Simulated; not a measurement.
CaMg₂As₂, a known structure type with other elements, at an estimated volume

```
CELL_PARAMETERS angstrom
4.43821 0.00000 0.00000
-2.21910 3.84360 0.00000
0.00000 0.00000 7.21923
ATOMIC_POSITIONS crystal
Ca 0.00000 0.00000 0.00000
Mg 0.33330 0.66670 0.63150
Mg 0.66670 0.33330 0.36850
As 0.33330 0.66670 0.24600
As 0.66670 0.33330 0.75400
```

Method: PBEsol, no spin polarisation; PAW, plane waves to 420 eV, 7×7×4 Γ-centred mesh, fermi-dirac occupations (width 0.1 eV), atoms fixed.

What is the formation energy?

-0.93 eV an atom against the elements' usual phases (free molecules for gases, crystals otherwise, with no correction for O₂ or N₂), so it is bound against them; other compounds may still compete. Relaxing would lower it.

Describe some of the short contacts.

Mg–As at 2.71 Å: least valence density 0.18 e/Å³ and ELF 0.13 there, a closed-shell (ionic or weak) contact. Ca–As at 3.12 Å: least valence density 0.13 e/Å³ and ELF 0.13 there, a closed-shell (ionic or weak) contact. Mg–Mg at 3.19 Å: least valence density 0.09 e/Å³ and ELF 0.32 there. These are pseudo-fields; inside the PAW spheres they differ from the all-electron ones.

How is the charge shared?

Bader charges in e: Ca +1.40, Mg +1.51, As -2.21. In the mean Mg gives up most and As takes most.

Is there a gap, and of what kind?

The gap is 1.25 eV, direct at the points sampled.

Origin: a known structure type with other elements, at an estimated volume, so it need not be a known compound.

The run behind this (5 atoms in its input) took 39 s (wall time) on one thread (processor not recorded). The program was a development build.
